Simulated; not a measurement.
Level of theory: DFT PBE, scalar-relativistic, plane waves, PAW. All cells share a 420 eV cutoff and Γ-centred k meshes spaced at most about 0.3 Å⁻¹ (about 0.25 or finer for metals, 2π included). Spin is collinear in cells that carry moments; the others ran without spin or lost their moments.

Temperature and zero-point effects are left out.

Question: Order these relaxed structures of TiGeRu4 by energy, lowest first, with the energy over the lowest of them.
A.
(no moments)
Space group P-6m2 (No. 187). a = 2.845 Å, b = 2.845 Å, c = 12.363 Å, α = 90.00°, β = 90.00°, γ = 120.00°
| atom | site | symmetry | x | y | z |
| --- | --- | --- | --- | --- | --- |
| Ti | 1a | -6m2 | 0.0000 | 0.0000 | 0.0000 |
| Ge | 1d | -6m2 | 0.3333 | 0.6667 | 0.5000 |
| Ru | 2h | 3m. | 0.3333 | 0.6667 | 0.1703 |
| Ru | 2g | 3m. | 0.0000 | 0.0000 | 0.3431 |

B.
(parallel moments up to 0.5 μB)
Space group P4mm (No. 99). a = 3.287 Å, b = 3.287 Å, c = 8.156 Å, α = 90.00°, β = 90.00°, γ = 90.00°
```json
{"atom": "Ti", "site": "1b", "symmetry": "4mm", "x": "0.5000", "y": "0.5000", "z": "0.5929"}
{"atom": "Ge", "site": "1a", "symmetry": "4mm", "x": "0.0000", "y": "0.0000", "z": "0.4048"}
{"atom": "Ru", "site": "1b", "symmetry": "4mm", "x": "0.5000", "y": "0.5000", "z": "0.2677"}
{"atom": "Ru", "site": "1a", "symmetry": "4mm", "x": "0.0000", "y": "0.0000", "z": "0.7386"}
{"atom": "Ru", "site": "1b", "symmetry": "4mm", "x": "0.5000", "y": "0.5000", "z": "0.9297"}
{"atom": "Ru", "site": "1a", "symmetry": "4mm", "x": "0.0000", "y": "0.0000", "z": "0.0664"}
```

C.
(no moments)
Space group Pmma (No. 51). a = 6.121 Å, b = 2.954 Å, c = 9.467 Å, α = 90.00°, β = 90.00°, γ = 90.00°
```tsv
atom	site	symmetry	x	y	z
Ti	2f	mm2	0.2500	0.5000	0.4685
Ge	2a	.2/m.	0.5000	0.0000	0.0000
Ru	4i	.m.	0.4640	0.0000	0.6584
Ru	2f	mm2	0.7500	0.5000	0.8358
Ru	2f	mm2	0.2500	0.5000	0.8547
```

D.
(no moments)
Space group Pmmm (No. 47). a = 2.836 Å, b = 3.868 Å, c = 7.868 Å, α = 90.00°, β = 90.00°, γ = 90.00°
| atom | site | symmetry | x | y | z |
| --- | --- | --- | --- | --- | --- |
| Ti | 1a | mmm | 0.0000 | 0.0000 | 0.0000 |
| Ge | 1h | mmm | 0.5000 | 0.5000 | 0.5000 |
| Ru | 2q | mm2 | 0.0000 | 0.0000 | 0.3302 |
| Ru | 2t | mm2 | 0.5000 | 0.5000 | 0.1767 |

E.
(no moments)
Space group P-6m2 (No. 187). a = 2.823 Å, b = 2.823 Å, c = 12.577 Å, α = 90.00°, β = 90.00°, γ = 120.00°
```tsv
atom	site	symmetry	x	y	z
Ti	1b	-6m2	0.0000	0.0000	0.5000
Ge	1a	-6m2	0.0000	0.0000	0.0000
Ru	2i	3m.	0.6667	0.3333	0.1565
Ru	2h	3m.	0.3333	0.6667	0.3275
```

Answer: C (0 meV/atom), D (39 meV/atom), A (103 meV/atom), B (122 meV/atom), E (147 meV/atom). Counting Ru or Ti atoms around Ge (for each partner element, those within 1.25 times its shortest distance or 1.15 times the sum of covalent radii, where it is the nearest in units of that sum or under 1.3): C has Ge 8; D has Ge 10; A has Ge 6; B has Ge 10; E has Ge 6. Origin: A, B, D and E, invented; C, invented, then shaken at random and relaxed again.

For metals, differences of a few meV/atom aren't resolved. Another magnetic order may lie lower. Cells relaxed within their symmetry can be saddle points. Some candidate types were left out of the draw beforehand, so a known form may be missing.
